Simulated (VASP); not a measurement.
## VASP 6.6.1 run: YN

INCAR

```
MAGMOM = -1 1
PREC = Accurate
NSW = 0
NELM = 120
ISMEAR = -1
LREAL = .FALSE.
LCHARG = .FALSE.
GGA = PE
ENCUT = 520
LWAVE = .FALSE.
ISIF = 2
NBANDS = 15
SIGMA = 0.02
LASPH = .TRUE.
ISPIN = 2
IBRION = -1
EDIFF = 1E-6
```

KPOINTS

```
KPOINTS created by Atomic Simulation Environment
0
Gamma
10 10 10
0 0 0
```

POSCAR

```
Y  N
 1.0000000000000000
     0.0000000000000000    2.4480481426657112    2.4480481426657112
     2.4480481426657112    0.0000000000000000    2.4480481426657112
     2.4480481426657112    2.4480481426657112    0.0000000000000000
 Y   N
   1   1
Cartesian
  0.0000000000000000  0.0000000000000000  0.0000000000000000
  2.4480481426657112  2.4480481426657112  2.4480481426657112
```

The recommended PBE PAW datasets give the neutral cell 16 valence electrons.

Command

```
mpirun -np 1 vasp_std
```

**Question.** Predict the outcome of this run.

**Answer.** It converged. Results: pressure 0.8 GPa; magnetic moment of the cell 0.00 μB.

OSZICAR

```
N       E                     dE             d eps       ncg     rms          rms(c)
DAV:   1     0.531226282393E+02    0.53123E+02   -0.83377E+03  2844   0.107E+03
DAV:   2    -0.185241629488E+02   -0.71647E+02   -0.64909E+02  3874   0.229E+02
DAV:   3    -0.214374013507E+02   -0.29132E+01   -0.28940E+01  3446   0.392E+01
DAV:   4    -0.214887887948E+02   -0.51387E-01   -0.51366E-01  3474   0.507E+00
DAV:   5    -0.214896161134E+02   -0.82732E-03   -0.82731E-03  3367   0.552E-01    0.314E+01
DAV:   6    -0.184569642425E+02    0.30327E+01   -0.87142E+00  3107   0.245E+01    0.331E+01
DAV:   7    -0.182569375941E+02    0.20003E+00   -0.56294E-01  3550   0.647E+00    0.235E+01
DAV:   8    -0.182410094674E+02    0.15928E-01   -0.23482E-01  4093   0.427E+00    0.780E+00
DAV:   9    -0.182290738880E+02    0.11936E-01   -0.24915E-02  3321   0.153E+00    0.145E+00
DAV:  10    -0.182280020645E+02    0.10718E-02   -0.43015E-03  3920   0.549E-01    0.594E-01
DAV:  11    -0.182282315049E+02   -0.22944E-03   -0.61974E-04  2911   0.215E-01    0.700E-02
DAV:  12    -0.182282505997E+02   -0.19095E-04   -0.54624E-05  3254   0.692E-02    0.415E-02
DAV:  13    -0.182282566429E+02   -0.60432E-05   -0.58994E-06  3436   0.216E-02    0.158E-02
DAV:  14    -0.182282569058E+02   -0.26292E-06   -0.69507E-07  2069   0.804E-03
   1 F= -.18228257E+02 E0= -.18228252E+02  d E =-.104225E-04  mag=    -0.0000
```

Standard output (part)

```
POSCAR found type information on POSCAR Y N
 POSCAR found :  2 types and       2 ions
 LDA part: xc-table for (Slater+PW92), standard interpolation
 POSCAR, INCAR and KPOINTS ok, starting setup
 WAVECAR not read
 entering main loop
```

On sound settings PBE gives a gap of 0.20 eV on its mesh and a pressure of 0.8 GPa for the intended cell.

Time and hardware: the VASP run behind this (2 atoms in its input) took 50 s on one MPI rank of Intel Xeon Platinum 8488C. The host was shared with other jobs.
